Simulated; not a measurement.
input.yaml

```yaml
crystal:
  lattice:
    - [2.5170899966, 0.0, 0.0]
    - [-1.2585449983, 2.1798638807, 0.0]
    - [0.0, 0.0, 8.1028867377]
  atoms:
    - { symbol: Mn, position: [1.0, 0.0, 0.0] }
    - { symbol: Mn, position: [1.0, 0.0, 0.5] }
    - { symbol: Mn, position: [0.3333333333, 0.6666666667, 0.25] }
    - { symbol: Mn, position: [0.6666666667, 0.3333333333, 0.75] }
hamiltonian:
  xc: blyp
  pseudopotentials:
    kind: paw
    paw:
      Mn: "pseudopotentials/Mn.paw"
basis:
  ecutwfc: 420
  fft_grid_basis: typed
kpoints:
  mp_grid: { grid: [19, 19, 5], shift: [0, 0, 0] }
magnetization:
  spin_polarized: false
scf:
  occupations: { method: fermi_dirac, width: 0.1 }
output:
  write_density: true
  write_potential: true
  elf: true
  volumetric_format: npy
```

and its output:

```
Engine: dft, aarch64-unknown-linux-gnu
Pseudopotentials: kind: paw
Pseudopotential: Mn, paw, valence charge 15, recommended cutoff 420 eV (normal) 
Functional definition: BLYP
  parameter beta = 0.0042
  parameter a = 0.04918
  parameter b = 0.132
  parameter c = 0.2533
  parameter d = 0.349
  exchange = b88_x(beta = beta)
  correlation = lyp_c(a = a, b = b, c = c, d = d)
Crystal: 4 atoms, lattice volume = 44.460 Å³
Basis set: ecut = 420 eV, 873 PW (Γ), exchange–correlation on 36×36×120 points (8 copies of the dense FFT grid, shifted against one another)
Bands: 36, of which v1, the nominal top of the filled ones, is band 30 counted from 1 (29 counted from 0)
Symmetry: 24 space group operations
Space group: P63/mmc (ITA 194), of the structure as read, at distance tolerance 3.5e-5 Å
k-points: 120 of 1805
Non-local potential: Mn, projectors of the file, l = 0: 3, l = 1: 2, l = 2: 3, l = 3: 1
PAW form: soft (Blöchl's): semilocal exchange-correlation on the pseudo side does not see the compensation charge
PAW frozen core: Mn, regenerated for the run's functional, and the local potential with it (the file was generated under x = pbe(κ = 0.804, μ = 0.2195149727645171), c = pbe(β = 0.06672455060314922))
PAW one-centre angular grid: Mn, 590 points (default); XC on 64 Gauss nodes
Initial density: superposition of atomic densities (neutral atoms: chi_scale 0, normalization atom), corrected by the library's trained network
Initial wavefunctions: pseudopotential atomic-orbital guess
Functional: x = b88, c = lyp
SCF iter   1: F=—  HF=-15624.237713 eV  |F-HF|=—  |Δ(HF+E_count)|=         —  Δρ=3.31e-2  dr2=3.53e-1  ethr=1.77e-3  ⟨swp⟩=5.0  Hψ=27698  notcnv=0
automatic band count: the SCF goes on with 42 bands, as 36 were too few: the levels above may hold too much charge
SCF iter   2: F=—  HF=-15624.183104 eV  |F-HF|=—  |Δ(HF+E_count)|=   5.46e-2  Δρ=1.61e-2  dr2=9.28e-2  ethr=5.88e-4  ⟨swp⟩=2.0  Hψ=6986  notcnv=0  defer=78
SCF iter   3: F=—  HF=-15624.164474 eV  |F-HF|=—  |Δ(HF+E_count)|=   1.86e-2  Δρ=1.89e-3  dr2=1.59e-3  ethr=1.55e-4  ⟨swp⟩=2.0  Hψ=7782  notcnv=0  defer=78
SCF iter   4: F=—  HF=-15624.164501 eV  |F-HF|=—  |Δ(HF+E_count)|=   2.68e-5  Δρ=1.09e-3  dr2=2.98e-4  ethr=2.65e-6  ⟨swp⟩=2.4  Hψ=8086  notcnv=0  defer=78
SCF iter   5: F=—  HF=-15624.164458 eV  |F-HF|=—  |Δ(HF+E_count)|=   4.30e-5  Δρ=1.80e-4  dr2=7.44e-6  ethr=4.97e-7  ⟨swp⟩=2.2  Hψ=7069  notcnv=0  defer=78
SCF iter   6: F=—  HF=-15624.164438 eV  |F-HF|=—  |Δ(HF+E_count)|=   2.02e-5  Δρ=3.37e-5  dr2=2.33e-7  ethr=1.24e-8  ⟨swp⟩=2.0  Hψ=6895  notcnv=0  defer=78
SCF iter   7: F=-15624.164438 eV  HF=-15624.164438 eV  |F-HF|=5.71e-8  |Δ(HF+E_count)|=   1.86e-8  Δρ=1.54e-5  dr2=7.86e-8  ethr=1.67e-10  ⟨swp⟩=5.5  Hψ=16788  notcnv=0
SCF 1 converged in 7 iterations: F = -15624.164438 eV  dr2 = 7.86e-8
SCF converged after 7 iterations
Free energy (F): -15624.164438 eV
Harris-Foulkes:  -15624.164438 eV  (|F-HF|=5.71e-8)
Internal energy: -15623.978129 eV  (E = F + TS)
E sigma→0 (E₀):  -15624.071283 eV
Entropy (-TS):   -0.186309 eV (-46.577 meV/atom)
Fermi energy:    19.942110 eV
--- Per-component energies (eV) ---
  E_band       = -641.258237
  E_kinetic    = 1233.571019
  E_local      = -6407.451794  (includes V_loc(G=0)·N_el)
  E_nonlocal   = 945.688022
  E_hartree    = 2670.093398
  E_xc         = -454.408041
  E_vxc        = -580.951368  (∫ρ·V_xc dr)
  E_paw        = -5225.699455  (= ΣΔE_a)
  E_vpaw       = -1172.286693  (= ΣTr[D̂ρ^β])
  E_aug_tail   = -0.000037  (compensation charges beyond the density's cutoff)
  E_ewald      = -8385.820771
  E_core_change = 0.049529  (= ΣΔE_core)
  E_smearing   = -0.186309  (= −TS)
  E_closure    = -0.000000  (closes the sum)
  Σ components = -15624.164438   (vs F -15624.164438, Δ=0.00e0)
--- Band table (eV; the first three rows and the last of 120) ---
  k-point 0: bands = ["-59.0890", "-59.0260", "-59.0052", "-58.9416", "-28.2254", "-27.9041", "-27.8406", "-27.6195", "-27.6195", "-27.5720", "-27.5720", "-27.5684", "-27.5684", "-27.5205", "-27.5205", "-27.5090", "11.9834", "14.2361", "14.2636", "15.6443", "18.3976", "18.4581", "18.7874", "18.7874", "18.7969", "18.7969", "18.9746", "19.1873", "19.1873", "19.2481", "19.2481", "20.1585", "20.1585", "20.5917", "20.5917", "20.8440", "21.0173", "21.0173", "21.5629", "21.5629", "28.8797", "36.3233"]
  k-point 1: bands = ["-59.0855", "-59.0404", "-58.9908", "-58.9452", "-28.2085", "-27.9865", "-27.7571", "-27.6171", "-27.6171", "-27.5856", "-27.5856", "-27.5548", "-27.5548", "-27.5269", "-27.5230", "-27.5230", "12.0891", "13.5379", "14.9037", "15.6308", "18.4870", "18.5793", "18.8127", "18.8127", "18.8266", "18.8266", "18.9321", "19.1417", "19.1417", "19.1990", "19.1990", "20.2140", "20.2140", "20.5208", "20.5611", "20.5611", "21.0773", "21.0773", "21.5171", "21.5171", "29.3751", "34.3251"]
  k-point 2: bands = ["-59.0753", "-59.0596", "-58.9714", "-58.9555", "-28.1593", "-28.0826", "-27.6585", "-27.6101", "-27.6101", "-27.5993", "-27.5993", "-27.5786", "-27.5410", "-27.5410", "-27.5300", "-27.5300", "12.4001", "12.8964", "15.3514", "15.5619", "18.6510", "18.8145", "18.8773", "18.8773", "18.8947", "18.8947", "19.0412", "19.0570", "19.0570", "19.0918", "19.0918", "19.7846", "20.3400", "20.3400", "20.4705", "20.4705", "21.2253", "21.2253", "21.3922", "21.3922", "30.6513", "32.3737"]
  k-point 119: bands = ["-58.9300", "-58.9297", "-58.9078", "-58.9075", "-28.0606", "-28.0536", "-28.0277", "-27.9899", "-27.9331", "-27.9237", "-27.8846", "-27.8699", "-27.7138", "-27.7068", "-27.6815", "-27.6480", "16.7938", "16.8009", "17.1056", "17.1261", "17.3077", "17.3273", "17.3427", "17.4231", "18.3938", "18.4557", "18.5019", "18.5185", "19.8590", "19.8765", "20.4941", "20.5340", "21.3130", "21.3943", "21.5504", "21.5506", "26.0806", "26.3205", "27.5227", "27.5365", "28.0315", "28.3850"]
```

Time and hardware: the run behind this (4 atoms in its input) took 7.7 s on 2 threads (processor not recorded). The program was a development build.
